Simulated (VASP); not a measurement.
# Converging a slab model of a single sheet of MgI2, part 2 of 4

Aim: find which settings matter for a slab model of a single sheet of MgI2, and what they cost.

VASP 6.6.1, plane waves and PAW; the level of theory is named at each step.

So far, highest filled level below the vacuum (eV): step 2 (the base run) 6.35; step 3 (another mesh, mesh points along a 3, k-mesh 3×3×1) 6.31.

## 4. Another mesh, mesh points along a 6, k-mesh 6×6×1

Level of this step: PBEsol; plane waves and PAW (I, Mg) (VASP).

Input file INCAR:

```
SYSTEM = MgI2
PREC = Normal
ENCUT = 350
EDIFF = 1E-06
NELM = 120
ISMEAR = 0
SIGMA = 0.05
LREAL = .FALSE.
ALGO = Normal
GGA = PS
NBANDS = 14
LORBIT = 11
LWAVE = .FALSE.
LCHARG = .FALSE.
KPAR = 4
LASPH = .TRUE.
IDIPOL = 3
LDIPOL = .TRUE.
DIPOL = 0.5 0.5 0.5
LVHAR = .TRUE.
LVACPOTAV = .TRUE.
```

Input file POSCAR:

```
MgI2
1.0
    4.1400000000      0.0000000000      0.0000000000
   -2.0700000000      3.5853451720      0.0000000000
    0.0000000000      0.0000000000     18.4400000000
I Mg
2 1
Direct
    0.3333333330      0.6666666670      0.5932754880
    0.6666666670      0.3333333330      0.4067245120
    0.0000000000      0.0000000000      0.5000000000
```

Input file KPOINTS:

```
Automatic mesh
0
Gamma
6 6 1
0 0 0
```

Potentials, in the order of the species: I and Mg (PBE family, release 64).

On the command line:

```sh
mpirun -np 4 vasp_std
```

Output:

```text
[banner, memory and clock lines left out]
running    4 mpi-ranks, on    1 nodes
[...]
[... a notice as in an earlier step ...]

 LDA part: xc-table for (Slater+PW92), standard interpolation
 POSCAR, INCAR and KPOINTS ok, starting setup
[...]
entering main loop
       N       E                     dE             d eps       ncg     rms          rms(c)
DAV:   1     0.922249229418E+02    0.92225E+02   -0.38335E+03   196   0.579E+02
DAV:   2     0.256861847449E+01   -0.89656E+02   -0.82803E+02   316   0.116E+02
DAV:   3    -0.822789508214E+01   -0.10797E+02   -0.10714E+02   256   0.495E+01
DAV:   4    -0.854942893820E+01   -0.32153E+00   -0.32136E+00   278   0.107E+01
[...]
DAV:  19    -0.838358713374E+01   -0.32501E-05   -0.57276E-08   188   0.118E-03    0.171E-03
DAV:  20    -0.838358867050E+01   -0.15368E-05   -0.21420E-08   194   0.666E-04    0.141E-04
DAV:  21    -0.838358916191E+01   -0.49141E-06   -0.88319E-09   164   0.350E-04
 [... a notice as in an earlier step ...]

   1 F= -.83835892E+01 E0= -.83835892E+01  d E =-.205033E-15
```

Elapsed: 9.8 s, on 4 MPI ranks of Intel Xeon Platinum 8259CL at 2.50GHz (Skylake/Cascade Lake), shared host; peak memory 0.7 GiB; 37 s of CPU time.

OUTCAR, selected parts (step 4):

```text
  Total       -0.4916071     -0.4916071     -0.9335315     -0.0000000      0.0000000      0.0000000
  in kB       -2.8776404     -2.8776404     -5.4644609     -0.0000000      0.0000000      0.0000000
  external PRESSURE =      -3.7399139 kB  Pullay stress =       0.0000000 kB

 POSITION                                       TOTAL-FORCE (eV/Angst)
 -----------------------------------------------------------------------------------
     -0.00000      2.39023     10.94000        -0.000000     -0.000000     -0.266909
      2.07000      1.19512      7.50000         0.000000      0.000000      0.266909
      0.00000      0.00000      9.22000         0.000000      0.000000     -0.000000
 -----------------------------------------------------------------------------------
    total drift:                                0.000000     -0.000000     -0.000000

  FREE ENERGIE OF THE ION-ELECTRON SYSTEM (eV)
  ---------------------------------------------------
  free  energy   TOTEN  =        -8.3835891619 eV

  energy  without entropy=       -8.3835891619  energy(sigma->0) =       -8.38358916

[... 1 part as in an earlier step ...]

[... 2 further parts left out ...]
[key lines of the parts left out:]
E-fermi :  -2.8783
```

Against the base run its depth below the vacuum changes by -0.00 eV and the energy by +0.4 meV an atom.

## 5. Another mesh, mesh points along a 12, k-mesh 12×12×1

INCAR is that of step 4.

POSCAR is that of step 4.

Input file KPOINTS:

```
Automatic mesh
0
Gamma
12 12 1
0 0 0
```

On the command line:

```sh
mpirun -np 4 vasp_std
```

Output:

```text
[... set-up lines as in an earlier step ...]
 entering main loop
       N       E                     dE             d eps       ncg     rms          rms(c)
DAV:   1     0.915013096084E+02    0.91501E+02   -0.37922E+03   532   0.576E+02
DAV:   2     0.220912620264E+01   -0.89292E+02   -0.82898E+02   904   0.116E+02
DAV:   3    -0.823404213531E+01   -0.10443E+02   -0.10366E+02   694   0.484E+01
DAV:   4    -0.855087104788E+01   -0.31683E+00   -0.31674E+00   716   0.106E+01
[...]
DAV:  19    -0.838493728643E+01   -0.35945E-05   -0.73548E-08   542   0.129E-03    0.226E-03
DAV:  20    -0.838493894640E+01   -0.16600E-05   -0.26699E-08   518   0.780E-04    0.213E-04
DAV:  21    -0.838493941703E+01   -0.47063E-06   -0.89343E-09   518   0.389E-04
 [... a notice as in an earlier step ...]

   1 F= -.83849394E+01 E0= -.83849394E+01  d E =-.157531E-14
```

Wall time 13 s (4 MPI ranks); peak memory 0.79 GiB; 51 s of CPU time.

OUTCAR, selected parts (step 5):

```text
  Total       -0.5019798     -0.5019798     -0.9310833     -0.0000000     -0.0000000      0.0000000
  in kB       -2.9383569     -2.9383570     -5.4501303     -0.0000000     -0.0000000      0.0000000
  external PRESSURE =      -3.7756147 kB  Pullay stress =       0.0000000 kB

 POSITION                                       TOTAL-FORCE (eV/Angst)
 -----------------------------------------------------------------------------------
     -0.00000      2.39023     10.94000        -0.000000     -0.000000     -0.266333
      2.07000      1.19512      7.50000         0.000000      0.000000      0.266333
      0.00000      0.00000      9.22000        -0.000000      0.000000      0.000000
 -----------------------------------------------------------------------------------
    total drift:                                0.000000     -0.000000     -0.000000

  FREE ENERGIE OF THE ION-ELECTRON SYSTEM (eV)
  ---------------------------------------------------
  free  energy   TOTEN  =        -8.3849394170 eV

  energy  without entropy=       -8.3849394170  energy(sigma->0) =       -8.38493942

[... 1 part as in an earlier step ...]

[... 2 further parts left out ...]
[key lines of the parts left out:]
E-fermi :  -2.8949
```

Against the base run its depth below the vacuum changes by +0.00 eV and the energy by -0.0 meV an atom.

## 6. Side by side

Times are for 4 MPI ranks of Intel Xeon Platinum 8259CL at 2.50GHz (Skylake/Cascade Lake), shared host. The series side by side:

```
no.  mesh points along a  highest filled level below the vacuum (eV)  energy at zero smearing (eV)   time  memory (GiB)
  1                    3                                       6.314                        -8.234  5.8 s          0.47
  2                    6                                       6.351                        -8.384  9.8 s           0.7
  3                   12                                       6.351                        -8.385   13 s          0.79
```

## 7. Another vacuum, vacuum width 5

Too little vacuum lets the faces of neighbouring images overlap, and too much only costs plane waves.

INCAR is that of step 5.

Input file POSCAR:

```
MgI2
1.0
    4.1400000000      0.0000000000      0.0000000000
   -2.0700000000      3.5853451720      0.0000000000
    0.0000000000      0.0000000000      8.4399999974
I Mg
2 1
Direct
    0.3333333330      0.6666666670      0.7037914691
    0.6666666670      0.3333333330      0.2962085309
    0.0000000000      0.0000000000      0.5000000000
```

Input file KPOINTS:

```
Automatic mesh
0
Gamma
9 9 1
0 0 0
```

On the command line:

```sh
mpirun -np 4 vasp_std
```

Output:

```text
[... set-up lines as in an earlier step ...]
 entering main loop
       N       E                     dE             d eps       ncg     rms          rms(c)
DAV:   1     0.649372718526E+02    0.64937E+02   -0.44213E+03   336   0.639E+02
DAV:   2    -0.313811886254E+01   -0.68075E+02   -0.63904E+02   496   0.120E+02
DAV:   3    -0.843897679725E+01   -0.53009E+01   -0.52784E+01   432   0.382E+01
DAV:   4    -0.855356759754E+01   -0.11459E+00   -0.11458E+00   448   0.711E+00
DAV:   5    -0.855479172640E+01   -0.12241E-02   -0.12241E-02   456   0.723E-01    0.384E+00
DAV:   6    -0.841479112774E+01    0.14000E+00   -0.12492E-01   354   0.179E+00    0.255E+00
DAV:   7    -0.838206286828E+01    0.32728E-01   -0.12136E-01   372   0.171E+00    0.650E-01
DAV:   8    -0.837935852415E+01    0.27043E-02   -0.94148E-03   366   0.551E-01    0.271E-01
DAV:   9    -0.837938890616E+01   -0.30382E-04   -0.10010E-03   420   0.197E-01    0.118E-01
DAV:  10    -0.837937382968E+01    0.15076E-04   -0.46396E-05   432   0.475E-02    0.407E-02
DAV:  11    -0.837938619879E+01   -0.12369E-04   -0.19816E-05   366   0.254E-02    0.294E-02
DAV:  12    -0.837938802876E+01   -0.18300E-05   -0.74461E-07   354   0.594E-03    0.146E-02
DAV:  13    -0.837939015204E+01   -0.21233E-05   -0.26003E-06   354   0.956E-03    0.235E-02
DAV:  14    -0.837938963876E+01    0.51328E-06   -0.84702E-07   336   0.444E-03
 -----------------------------------------------------------------------------
|                                                                             |
|           W    W    AA    RRRRR   N    N  II  N    N   GGGG   !!!           |
|           W    W   A  A   R    R  NN   N  II  NN   N  G    G  !!!           |
|           W    W  A    A  R    R  N N  N  II  N N  N  G       !!!           |
|           W WW W  AAAAAA  RRRRR   N  N N  II  N  N N  G  GGG   !            |
|           WW  WW  A    A  R   R   N   NN  II  N   NN  G    G                |
|           W    W  A    A  R    R  N    N  II  N    N   GGGG   !!!           |
|                                                                             |
|     The minimum charge density times volume of the cell along the axis      |
|     of the dipole correction is larger 1E-1, which could mean that your     |
|     workfunction is not accurate as there is no field free region in        |
|     your cell. Please consider either increasing the size of your cell      |
|     along the dipole correction (vacuum dimension) or perhaps               |
|     increasing the precision of your calculation.                           |
|                                                                             |
 -----------------------------------------------------------------------------

 [... a notice as in an earlier step ...]

   1 F= -.83793896E+01 E0= -.83793896E+01  d E =-.563472E-15
 -----------------------------------------------------------------------------
|                                                                             |
|           W    W    AA    RRRRR   N    N  II  N    N   GGGG   !!!           |
|           W    W   A  A   R    R  NN   N  II  NN   N  G    G  !!!           |
|           W    W  A    A  R    R  N N  N  II  N N  N  G       !!!           |
|           W WW W  AAAAAA  RRRRR   N  N N  II  N  N N  G  GGG   !            |
|           WW  WW  A    A  R   R   N   NN  II  N   NN  G    G                |
|           W    W  A    A  R    R  N    N  II  N    N   GGGG   !!!           |
|                                                                             |
|     The minimum charge density times volume of the cell along the axis      |
|     of the dipole correction is larger 1E-1, which could mean that your     |
|     workfunction is not accurate as there is no field free region in        |
|     your cell. Please consider either increasing the size of your cell      |
|     along the dipole correction (vacuum dimension) or perhaps               |
|     increasing the precision of your calculation.                           |
|                                                                             |
 -----------------------------------------------------------------------------

 [... a notice as in an earlier step ...]
```

Run time: 4.8 s. Hardware: 4 MPI ranks; peak memory 0.53 GiB; 17 s of CPU time.

Parts of OUTCAR (step 7):

```text
   ENCUT  =  350.0 eV  25.72 Ry    5.07 a.u.   6.32  6.32 12.87*2*pi/ulx,y,z

   NELECT =      16.0000    total number of electrons

 E-fermi :   0.9064

 k-point     1 :       0.0000    0.0000    0.0000
  band No.  band energies     occupation
    ...
      4      -0.0181      2.00000
      5       0.3917      2.00000
      6       0.3917      2.00000
      7       0.6426      2.00000
      8       0.6426      2.00000
      9       4.2959      0.00000
     10       5.4647      0.00000
     11       7.1154      0.00000
     12       7.3620      0.00000
     13       7.3620      0.00000
    ...

  Total       -0.4268804     -0.4268804     -1.0135055      0.0000000      0.0000000      0.0000000
  in kB       -5.4593764     -5.4593764    -12.9617293      0.0000000      0.0000000      0.0000000
  external PRESSURE =      -7.9601607 kB  Pullay stress =       0.0000000 kB

 POSITION                                       TOTAL-FORCE (eV/Angst)
 -----------------------------------------------------------------------------------
     -0.00000      2.39023      5.94000         0.000000     -0.000000     -0.269537
      2.07000      1.19512      2.50000         0.000000      0.000000      0.269537
      0.00000      0.00000      4.22000        -0.000000      0.000000      0.000000
 -----------------------------------------------------------------------------------
    total drift:                               -0.000000      0.000000     -0.000000

  FREE ENERGIE OF THE ION-ELECTRON SYSTEM (eV)
  ---------------------------------------------------
  free  energy   TOTEN  =        -8.3793896388 eV

  energy  without entropy=       -8.3793896388  energy(sigma->0) =       -8.37938964

[... 3 parts as in an earlier step ...]

[... 14 further parts left out ...]
```

This step gave:

```
electronic cycles              : 14
free energy (TOTEN)            : -8.379 eV
Fermi energy                   : 0.9064 eV
gap on the k-mesh              : 3.590 eV
least direct gap on the k-mesh : 3.653 eV
```

Force by atom:

```
atom  x (eV/Å)  y (eV/Å)  z (eV/Å)   size
  I1     0.000     0.000    -0.270  0.270
  I2     0.000     0.000     0.270  0.270
 Mg3     0.000     0.000     0.000  0.000
```

The program found no flat vacuum in this gap and printed no vacuum level, so no level below the vacuum can be given.

## 8. Another vacuum, vacuum width 8

INCAR is that of step 7.

Input file POSCAR:

```
MgI2
1.0
    4.1400000000      0.0000000000      0.0000000000
   -2.0700000000      3.5853451720      0.0000000000
    0.0000000000      0.0000000000     11.4399999974
I Mg
2 1
Direct
    0.3333333330      0.6666666670      0.6503496503
    0.6666666670      0.3333333330      0.3496503497
    0.0000000000      0.0000000000      0.5000000000
```

KPOINTS is that of step 7.

On the command line:

```sh
mpirun -np 4 vasp_std
```

Output:

```text
[... set-up lines as in an earlier step ...]
 entering main loop
       N       E                     dE             d eps       ncg     rms          rms(c)
DAV:   1     0.800688489087E+02    0.80069E+02   -0.42290E+03   336   0.621E+02
DAV:   2    -0.408649104460E+00   -0.80477E+02   -0.74342E+02   478   0.123E+02
DAV:   3    -0.832488768823E+01   -0.79162E+01   -0.78702E+01   438   0.441E+01
DAV:   4    -0.855655570808E+01   -0.23167E+00   -0.23161E+00   472   0.932E+00
[...]
DAV:  10    -0.838363117037E+01    0.27849E-04   -0.99890E-05   396   0.675E-02    0.496E-02
DAV:  11    -0.838362891353E+01    0.22568E-05   -0.43689E-05   360   0.312E-02    0.459E-02
DAV:  12    -0.838362883668E+01    0.76845E-07   -0.31496E-06   366   0.115E-02
 [... a notice as in an earlier step ...]

   1 F= -.83836288E+01 E0= -.83836288E+01  d E =-.293762E-16
 [... a notice as in an earlier step ...]
```

Run time: 5.4 s. Hardware: 4 MPI ranks; peak memory 0.59 GiB.

From OUTCAR (step 8):

```text
  Total       -0.5075931     -0.5075931     -0.9062537     -0.0000000      0.0000000      0.0000000
  in kB       -4.7892656     -4.7892656     -8.5507268     -0.0000000      0.0000000      0.0000000
  external PRESSURE =      -6.0430860 kB  Pullay stress =       0.0000000 kB

 POSITION                                       TOTAL-FORCE (eV/Angst)
 -----------------------------------------------------------------------------------
     -0.00000      2.39023      7.44000         0.000000      0.000000     -0.267665
      2.07000      1.19512      4.00000         0.000000     -0.000000      0.267665
      0.00000      0.00000      5.72000        -0.000000      0.000000     -0.000000
 -----------------------------------------------------------------------------------
    total drift:                               -0.000000      0.000000      0.000000

  FREE ENERGIE OF THE ION-ELECTRON SYSTEM (eV)
  ---------------------------------------------------
  free  energy   TOTEN  =        -8.3836288367 eV

  energy  without entropy=       -8.3836288367  energy(sigma->0) =       -8.38362884

[... 1 part as in an earlier step ...]

[... 2 further parts left out ...]
[key lines of the parts left out:]
E-fermi :  -0.9193
```

The program found no flat vacuum in this gap and printed no vacuum level, so no level below the vacuum can be given.

## 9. Another vacuum, vacuum width 24

INCAR is that of step 8.

Input file POSCAR:

```
MgI2
1.0
    4.1400000000      0.0000000000      0.0000000000
   -2.0700000000      3.5853451720      0.0000000000
    0.0000000000      0.0000000000     27.4399999974
I Mg
2 1
Direct
    0.3333333330      0.6666666670      0.5626822157
    0.6666666670      0.3333333330      0.4373177843
    0.0000000000      0.0000000000      0.5000000000
```

KPOINTS is that of step 8.

On the command line:

```sh
mpirun -np 4 vasp_std
```

Output:

```text
[... set-up lines as in an earlier step ...]
 entering main loop
       N       E                     dE             d eps       ncg     rms          rms(c)
DAV:   1     0.102352238722E+03    0.10235E+03   -0.34530E+03   336   0.545E+02
DAV:   2     0.527850779495E+01   -0.97074E+02   -0.90665E+02   614   0.109E+02
DAV:   3    -0.808852883488E+01   -0.13367E+02   -0.13273E+02   456   0.520E+01
DAV:   4    -0.854909038065E+01   -0.46056E+00   -0.46033E+00   452   0.123E+01
[...]
DAV:  20    -0.838516660016E+01   -0.11944E-05   -0.32554E-08   354   0.647E-04    0.310E-04
DAV:  21    -0.838516772018E+01   -0.11200E-05   -0.11646E-08   312   0.403E-04    0.899E-05
DAV:  22    -0.838516800374E+01   -0.28356E-06   -0.36880E-09   342   0.210E-04
   1 F= -.83851680E+01 E0= -.83851680E+01  d E =-.768719E-11
```

Run time: 15 s. Hardware: 4 MPI ranks; peak memory 0.93 GiB; 58 s of CPU time.

OUTCAR, selected parts (step 9):

```text
  Total       -0.5018115     -0.5018115     -0.9312488      0.0000000      0.0000000      0.0000000
  in kB       -1.9739485     -1.9739485     -3.6632022      0.0000000      0.0000000      0.0000000
  external PRESSURE =      -2.5370330 kB  Pullay stress =       0.0000000 kB

 POSITION                                       TOTAL-FORCE (eV/Angst)
 -----------------------------------------------------------------------------------
     -0.00000      2.39023     15.44000         0.000000     -0.000000     -0.266413
      2.07000      1.19512     12.00000        -0.000000      0.000000      0.266413
      0.00000      0.00000     13.72000         0.000000      0.000000      0.000000
 -----------------------------------------------------------------------------------
    total drift:                               -0.000000     -0.000000     -0.000000

  FREE ENERGIE OF THE ION-ELECTRON SYSTEM (eV)
  ---------------------------------------------------
  free  energy   TOTEN  =        -8.3851680037 eV

  energy  without entropy=       -8.3851680037  energy(sigma->0) =       -8.38516800

[... 1 part as in an earlier step ...]

[... 2 further parts left out ...]
[key lines of the parts left out:]
E-fermi :  -3.9868
```

Against the base run its depth below the vacuum changes by -0.00 eV and the energy by -0.1 meV an atom.

## 10. The series together

Times are for 4 MPI ranks of Intel Xeon Platinum 8259CL at 2.50GHz (Skylake/Cascade Lake), shared host. Results by setting:

```
no.  vacuum width  electronic cycles  free energy (TOTEN) (eV)  gap on the k-mesh (eV)  least direct gap on the k-mesh (eV)   time  memory (GiB)
  1             5                 14                    -8.379                   3.590                                3.653  4.8 s          0.53
  2             8                 12                    -8.384                   3.573                                3.858  5.4 s          0.59
  3            24                 22                    -8.385                   3.572                                3.911   15 s          0.93
```

(Part 2 of 4 ends here.)

[Lines on the potential files, build, host, timing and source positions are cut from VASP's logs without a mark.]

[Logs are printed without paths, hosts, clocks, repeated set-up lines and the standing remarks that a program may print on its own settings, such as how far it seeks lower states.]

[Hosts, paths, dates, database ids (printed as entryN), source tags and the programs' standing remarks are cut or masked in the printed files.]

[In band tables of VASP the shares of atoms and orbitals are scaled to a sum of 1 inside the atoms' spheres.]

[Runs that stopped without an error message from VASP are left out.]
